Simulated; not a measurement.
All numbers below come from DFT PBE, scalar-relativistic, plane waves, PAW. All cells share a 420 eV cutoff and Γ-centred k meshes spaced at most about 0.3 Å⁻¹ (about 0.25 or finer for metals, 2π included). No spin polarisation.

All energies are static (0 K, no zero-point motion).

Compare these two cells of ZnH₄O₃, each relaxed at this level.

1.

```cif
data_structure
_symmetry_space_group_name_H-M 'P-43m'
_symmetry_Int_Tables_number 215
_cell_length_a 4.0196
_cell_length_b 4.0196
_cell_length_c 4.0196
_cell_angle_alpha 90.000
_cell_angle_beta 90.000
_cell_angle_gamma 90.000
_cell_volume 64.95
loop_
_atom_site_label
_atom_site_type_symbol
_atom_site_symmetry_multiplicity
_atom_site_Wyckoff_symbol
_atom_site_fract_x
_atom_site_fract_y
_atom_site_fract_z
_atom_site_occupancy
Zn1 Zn 1 a 0.00000 0.00000 0.00000 1
H1 H 4 e 0.24217 0.24217 0.24217 1
O1 O 3 d 0.50000 0.00000 0.00000 1
```

2.

```cif
data_structure
_symmetry_space_group_name_H-M 'P-43m'
_symmetry_Int_Tables_number 215
_cell_length_a 3.5798
_cell_length_b 3.5798
_cell_length_c 3.5798
_cell_angle_alpha 90.000
_cell_angle_beta 90.000
_cell_angle_gamma 90.000
_cell_volume 45.88
loop_
_atom_site_label
_atom_site_type_symbol
_atom_site_symmetry_multiplicity
_atom_site_Wyckoff_symbol
_atom_site_fract_x
_atom_site_fract_y
_atom_site_fract_z
_atom_site_occupancy
Zn1 Zn 1 a 0.00000 0.00000 0.00000 1
H1 H 4 e 0.32210 0.32210 0.32210 1
O1 O 3 c 0.50000 0.50000 0.00000 1
```

Question: Which is lower in energy, and by how much?

Answer: Cell 2 is lower, by 0.34 eV/atom. Cell 1 has space group P-43m (No. 215), 8.1 Å³/atom and no gap on its mesh; cell 2 has space group P-43m (No. 215), 5.7 Å³/atom and no gap. Counting H or O atoms around Zn (for each partner element, those within 1.25 times its shortest distance or 1.15 times the sum of covalent radii, where it is the nearest in units of that sum or under 1.3), cell 1 has Zn 10 and cell 2 has Zn 4. The denser one is the lower, and pressure would at first widen the difference. Both come from invented guesses.

With hydrogen, zero-point motion can shift such differences by 10 meV/atom or more. Cells relaxed within their symmetry can be saddle points.
